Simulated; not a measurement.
Theory: DFT PBE, scalar-relativistic, plane waves, PAW. Settings: cutoff 420 eV, Γ-centred meshes spaced at most about 0.3 Å⁻¹, and about 0.25 Å⁻¹ or finer for metals (2π included), Gaussian smearing. No spin polarisation.

Each guess is relaxed in cell and atoms at zero pressure, on a coarse mesh first where it starts far from rest and then on a converged one. The steps can't lower the symmetry of the start, but it can rise. Energies are static (0 K, no zero-point motion).

Two unrelaxed guesses for Si2Ru2N:

A. (collinear spin from parallel moments)

Space group P4/mmm (No. 123). a = 3.232 Å, b = 3.232 Å, c = 7.453 Å, α = 90.00°, β = 90.00°, γ = 90.00°
| atom | site | symmetry | x | y | z |
| --- | --- | --- | --- | --- | --- |
| Si | 2g | 4mm | 0.0000 | 0.0000 | 0.2265 |
| Ru | 2h | 4mm | 0.5000 | 0.5000 | 0.1626 |
| N | 1a | 4/mmm | 0.0000 | 0.0000 | 0.0000 |

B. (collinear spin from parallel moments)

Space group P-3m1 (No. 164). a = 2.943 Å, b = 2.943 Å, c = 7.695 Å, α = 90.00°, β = 90.00°, γ = 120.00°
| atom | site | symmetry | x | y | z |
| --- | --- | --- | --- | --- | --- |
| Si | 2d | 3m. | 0.3333 | 0.6667 | 0.1410 |
| Ru | 2d | 3m. | 0.3333 | 0.6667 | 0.6670 |
| N | 1a | -3m. | 0.0000 | 0.0000 | 0.0000 |

Task: Where do they end, and which end is lower?

Result: B ends lower, by 0.82 eV/atom. A: P4/mmm at 15.6 Å³/atom → P4/mmm at 13.9 Å³/atom; B: P-3m1 at 11.5 Å³/atom → P-3m1 at 11.4 Å³/atom. Counting Ru or Si atoms around N (for each partner element, those within 1.25 times its shortest distance or 1.15 times the sum of covalent radii, where it is the nearest in units of that sum or under 1.3; a plus sign parts groups by distance over the sum of covalent radii), the end of A has N 2+8 and the end of B has N 6. End of A. Conventional cell: a = 3.348 Å, c = 6.206 Å. Si is surrounded by 1 N at 1.79 Å and 4 Ru at 2.42 Å; Ru is surrounded by 4 Si at 2.42 Å, 1 Ru at 2.60 Å and 4 N at 2.70 Å; around N lie 2 Si at 1.79 Å and 8 Ru at 2.70 Å. End of B. Conventional cell: a = 2.804 Å, c = 8.384 Å. Si has 3 N at 2.08 Å and 3 Ru at 2.38 Å; Ru has 3 Si at 2.38 Å and 9 Ru at 2.78–2.80 Å; around N lie 6 Si at 2.08 Å.

Ends held by symmetry can be saddle points.
